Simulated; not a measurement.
Method: DFT PBE, scalar-relativistic, plane waves, PAW. Settings: cutoff 420 eV, Γ-centred meshes spaced at most about 0.3 Å⁻¹, and about 0.25 Å⁻¹ or finer for metals (2π included), Gaussian smearing. No spin polarisation.

These are static total energies at zero pressure.

Two forms of La3Si2F were relaxed alike.

1.

```
CELL_PARAMETERS angstrom
2.97457 -6.83597 0.00000
2.97457 6.83597 0.00000
0.00000 0.00000 4.29080
ATOMIC_POSITIONS crystal
La 0.13684 0.86316 0.50000
La 0.86316 0.13684 0.50000
La 0.50000 0.50000 0.00000
Si 0.65211 0.34789 0.50000
Si 0.34789 0.65211 0.50000
F 0.00000 0.00000 0.00000
```

2.

```
CELL_PARAMETERS angstrom
4.33551 0.00000 0.00000
-2.16775 3.75466 0.00000
0.00000 0.00000 9.74344
ATOMIC_POSITIONS crystal
La 0.66667 0.33333 0.14737
La 0.33333 0.66667 0.85263
La 0.00000 0.00000 0.50000
Si 0.66667 0.33333 0.69139
Si 0.33333 0.66667 0.30861
F 0.00000 0.00000 0.00000
```

**Question.** Which would you expect to be lower, and how large is the difference?

**Answer.** Cell 2 is lower, by 0.30 eV/atom. Cell 1 has space group Cmmm (No. 65), 29.1 Å³/atom and no gap on its mesh; cell 2 has space group P-3m1 (No. 164), 26.4 Å³/atom and no gap. The denser one is the lower, and pressure would at first widen the difference. In cell 1, La on a site of symmetry m2m has 2 F at 2.85 Å and 3 Si at 2.89–2.98 Å; around Si lie 5 La at 2.89–2.99 Å; F has 6 La at 2.85–2.97 Å; 1 more site not described. In cell 2, around La on a site of symmetry 3m lie 3 F at 2.89 Å and 3 Si at 2.96 Å; Si has 6 La at 2.96–3.12 Å; around F lie 6 La at 2.89 Å; 1 more site not described. Both come from invented guesses.

Cells relaxed within their symmetry can be saddle points.
